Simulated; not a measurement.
# Notes on OsO2

```xyz
6
Lattice="4.6170 0.0000 0.0000 0.0000 4.6170 0.0000 0.0000 0.0000 3.0350" Properties=species:S:1:pos:R:3 pbc="T T T"
Os    0.0000    0.0000    0.0000
Os    2.3085    2.3085    1.5175
O     1.4036    1.4036    0.0000
O     3.2135    3.2135    0.0000
O     3.7121    0.9049    1.5175
O     0.9049    3.7121    1.5175
```

Single point with r2SCAN, with U = 2.13 eV and J = 0.51 eV on Os d (all-electron-ortho-atomic projectors), spin-orbit coupling. Cutoff 500 eV, PAW datasets, 4×4×6 (shifted by 0.5, 0.5, 0 steps) k mesh, fermi-dirac filling (width 0.0135 eV).

The state carries no moments; the state need not be the lowest.

**Question.** Metal or insulator?

**Answer.** It is a metal, with about 2.7 states/eV a cell as the mean within 0.25 eV of the Fermi level, mostly Os d (72 %) and O p (26 %).

**Question.** What does the stress say?

**Answer.** The pressure is 4.1 GPa (compression positive), so with the atoms held at these fractions the cell would first expand. The principal stresses -3.7, -3.7, 19.8 GPa differ, so its shape would change too.

**Question.** Which atom feels the largest force, and which way?

**Answer.** The largest is on O3 (and as large on other atoms): 0.35 eV/Å, components (-0.25, -0.25, 0.00). It makes 0° with the line to a nearest neighbour, Os1 at 1.98 Å, pointing towards it.

**Question.** Give the Bader charges.

**Answer.** Bader charges in e: Os +2.04, O -1.02. In the mean Os gives up most and O takes most.

Origin: a known structure type with other elements, at an estimated volume, so it need not be a known compound. Caveats: started without moments under time reversal, so no moment could form; the k mesh is coarse if the cell is a metal.

The run behind this (6 atoms in its input) needed 56 s (wall time) on 2 threads (processor not recorded). The program was a development build.
